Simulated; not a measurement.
## Ca started on an Al site in wurtzite AlN, 96 atoms, charge −1

All numbers come from an electronic-structure code (PAW, plane waves, no spin–orbit coupling) at the single k point (¼, ¼, ¼) without its symmetry partners. The atoms were relaxed with PBEsol in a fixed cell; other functionals are single points on those atoms unless said otherwise. The valence top and gap of the host come from its small cell on a dense mesh, with the band extrema sought between the mesh points, lined up by the mean potential, PBEsol gap 4.09 eV, HSE06 (atoms relaxed with HSE06) gap 5.54 eV. The charge correction uses an assumed dielectric constant of 8.5.

Cell: a = 9.341 Å, b = 10.787 Å, c = 9.967 Å, α = 90.00°, β = 90.00°, γ = 90.00°.

Nearest atoms after relaxation, from the placed atom (for vacancies from the middle of the vacant sites): N at 2.17 Å, N at 2.17 Å, N at 2.18 Å, N at 2.23 Å, N at 3.00 Å, Al at 3.09 Å, Al at 3.09 Å, Al at 3.10 Å.

Chemical potentials μ are those of reference phases of the elements at zero temperature by the same functional (the usual solids, diamond for C, grey Sn, and the molecules H2, N2, O2, F2, Cl2, Br2 and S8).

| functional | E(defect) − E(host) − Σ nμ + q·E_VBM (eV) | monopole (eV) | alignment (eV) | formation energy at E_F = VBM (eV) | moment (μB) | wall time, shared host |
| --- | --- | --- | --- | --- | --- | --- |
| PBEsol | 4.67 | 0.24 | -0.06 | 4.85 | 0 (no spin) | 4.5 s on NVIDIA GB200 (relaxation) |
| HSE06 (atoms relaxed with HSE06) | 5.85 | 0.24 | -0.06 | 6.03 | 0 (no spin) | 17 s on NVIDIA GB200 (relaxation) |

HSE06 (atoms relaxed with HSE06) one-electron levels near the gap (the ten most localised at most), from the host's valence top, not corrected for the charge's images:

```
level (eV)  spin  filling  atoms sharing it  element of the atom with most weight
     -0.29  both     2.00              56.3                                spread
     -0.23  both     2.00              51.5                                spread
     -0.11  both     2.00              15.7                                     N
      0.18  both     2.00               9.3                                     N
      0.27  both     2.00               5.8                                     N
      0.47  both     2.00               6.5                                     N
```

All elements are taken at their own reference at once; growth conditions shift these energies, within the limits that competing phases set.

One k point and a cell of this size can leave errors of several tenths of an eV in such numbers.
